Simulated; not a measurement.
# Two self-consistent states of Ni3Se4

Aim: solve Ni3Se4 (a cell made from a known one by substitution) from each of its saved states, at one geometry and mesh, and see which is lowest and how they differ.

Method: DFT, r2SCAN, with U_eff = 4.71 eV on Ni d, plane waves, PAW.

### 1 The cell

Cell: a = 3.422 Å, b = 6.720 Å, c = 6.071 Å, α = 65.22°, β = 90.98°, γ = 105.07°. Nearest neighbours (Å): Ni1: 6 Se at 2.34 to 2.76; Ni2: 6 Se at 2.16 to 2.63; Ni3: 6 Se at 2.18 to 2.77; Se4: 4 Ni at 2.18 to 2.58; Se5: 4 Ni at 2.35 to 2.76; Se6: 5 Ni at 2.16 to 2.76; Se7: 5 Ni at 2.39 to 2.77.

Its coordinates follow in the input file.

The states: A, Ni1 down, Ni2 up, Ni3 up (collinear spin); B, Ni1 up, Ni2 up, Ni3 up (collinear spin). Each run reads its own saved solution as saved_state.

### 2 State A: the run

Input file input.yaml:

```yaml
crystal:
  lattice:
    - [-0.009507, 3.421378, 0.027871]
    - [6.49385, -1.728936, -0.008525]
    - [2.612513, -0.052268, -5.480177]
  atoms:
    - { symbol: Ni, position: [0.777519, 0.483703, 0.302788] }
    - { symbol: Ni, position: [0.294264, 0.4999, 0.732088] }
    - { symbol: Ni, position: [0.059864, 0.02647, 0.961285] }
    - { symbol: Se, position: [0.100662, 0.222021, 0.566879] }
    - { symbol: Se, position: [0.86069, 0.761956, 0.45687] }
    - { symbol: Se, position: [0.601772, 0.27473, 0.993215] }
    - { symbol: Se, position: [0.352011, 0.703686, 0.9774] }
kpoints:
  mp_grid: { grid: [6, 3, 4], shift: [0.0, 0.5, 0.5] }
magnetization:
  spin_polarized: true
scf:
  occupations: { method: fermi_dirac }
  lower_state_search: "off"
  max_iter: 200
hamiltonian:
  pseudopotentials: { kind: paw }
  xc: r2scan
  hubbard:
    projectors: all-electron-ortho-atomic
    sites: [{ species: Ni, l: d, u_eff: 4.71 }]
    double_counting: amf
basis:
  ecutwfc: 500
  fft_grid_basis: typed
output:
  forces: true
  stress: true
  eigenvalues: true
  populations: true
  elf: true
  write_potential: true
  volumetric_format: npy
  dos:
    e_range: [-12, 8]
    de: 0.05
    projected: { site_lists: { Ni: [Ni], Se: [Se] } }
checkpoint:
  read: saved_state
```

### 4 State B: the run

Edit input.yaml of step 2 so:

```diff
@@ -6,5 +6,5 @@
   atoms:
-    - { symbol: Ni, position: [0.777519, 0.483703, 0.302788] }
-    - { symbol: Ni, position: [0.294264, 0.4999, 0.732088] }
-    - { symbol: Ni, position: [0.059864, 0.02647, 0.961285] }
+    - { symbol: Ni, position: [0.777519, 0.483703, 0.302788], spin: 2.0 }
+    - { symbol: Ni, position: [0.294264, 0.4999, 0.732088], spin: 2.0 }
+    - { symbol: Ni, position: [0.059864, 0.02647, 0.961285], spin: 2.0 }
     - { symbol: Se, position: [0.100662, 0.222021, 0.566879] }
```

(Steps that only read results are left out.)

**Question.** What will these runs give? Wanted: for each run, free energy; largest site moment; size of the net moment; gap; pressure; largest force.

**Answer**, as computed:

```tsv
state	free energy (meV/atom)	largest site moment (μB)	size of the net moment (μB/cell)	gap (eV)	pressure (GPa)	largest force (eV/Å)	SCF cycles
A	1.5	1.52	0.74	metal	13.3	4.11	12
B	0.0	1.54	4.09	metal	14.3	4.25	17
```

State B lies lowest, 1.5 meV per atom under state A. The atoms are far from rest (forces to 4.2 eV/Å), so order and character hold for this geometry alone. At the same volume their pressures differ by 1.0 GPa. Every run converged, so convergence alone does not show that a state is the lowest.

Caveats: the k mesh is coarse for a cell without a gap.

Of two timed runs behind this (inputs of 7 atoms), the shorter took 77 s of wall time and the longer 2.6 min, on one thread (processor not recorded). The program was a development build.
